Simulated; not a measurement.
# AlInAs2: a single-point run

Wanted: a converged single-point run for AlInAs2, and a check of what comes out. The structure is shown as the input types it. The cell is built on a prototype (ordering on zincblende) and needn't be the phase found in nature.

Computed with an electronic-structure code (density functional or hybrid calculation with the settings of its input, plane waves (as first typed), unless a step's input says otherwise).

3 further runs of the same task are left out: 3 that didn't finish.

### Step 1. The structure to begin with

It takes space group P-4m2 (No. 115, tetragonal). Conventional cell: a = 4.161 Å, b = 4.161 Å, c = 5.889 Å, α = 90.00°, β = 90.00°, γ = 90.00°. Around Al (site symmetry -4m2) lie 4 As at 2.48 Å. As (site symmetry 2mm) is surrounded by 2 Al at 2.48 Å and 2 In at 2.62 Å. In (site symmetry -4m2) has 4 As at 2.62 Å as nearest neighbours.

Coordinates:

```cif
data_structure
_symmetry_space_group_name_H-M 'P 1'
_symmetry_Int_Tables_number 1
_cell_length_a 4.1608
_cell_length_b 4.1608
_cell_length_c 5.8893
_cell_angle_alpha 90.000
_cell_angle_beta 90.000
_cell_angle_gamma 90.000
_cell_volume 101.96
loop_
_atom_site_label
_atom_site_type_symbol
_atom_site_fract_x
_atom_site_fract_y
_atom_site_fract_z
_atom_site_occupancy
Al1 Al 0.00000 0.00000 0.00000 1
As1 As 0.00000 0.50000 0.22853 1
In1 In 0.50000 0.50000 0.50000 1
As2 As 0.50000 0.00000 0.77147 1
```

### Step 2. The run

Input file input.yaml:

```yaml
crystal:
  lattice:
    - [4.1607941837, 0.0, 0.0]
    - [0.0, 4.1607941837, 0.0]
    - [0.0, 0.0, 5.8893366355]
  atoms:
    - { symbol: Al, position: [0.0, 0.0, 0.0] }
    - { symbol: As, position: [0.0, 0.5, 0.2285316919] }
    - { symbol: In, position: [0.5, 0.5, 0.5] }
    - { symbol: As, position: [0.5, 0.0, 0.7714683081] }
kpoints:
  mp_grid: { grid: [4, 4, 4] }
hamiltonian:
  xc: pbesol
scf:
  occupations: { method: fixed }
  n_extra_bands: 5
  max_iter: 89
output:
  forces: true
  stress: true
  eigenvalues: true
basis:
  ecutrho_ratio: 1
```

Launch:

```console
dft run input.yaml --threads 4 --pin off --max-ram 3686MiB --backend cpu --events-out ev --progress --plain --runs-dir out
```

What happens when this is run?

This run ends as converged, with warnings (cutoff below recommended). Its log warns: «basis.ecutrho_ratio = 1 (ecutrho = 420 eV) is below the records' recommended 1680 eV»

Look at the input: basis.ecutrho_ratio is 1. The density grid can't hold the products of the orbitals.

Run again and compare: delete basis.ecutrho_ratio (the default then holds).

Of two timed runs behind this (inputs of 4 atoms), the shorter took 0.69 s of wall time and the longer 0.96 s, on 4 threads (processor not recorded). Of these: PBEsol single point, 0.96 s. The program was a development build.
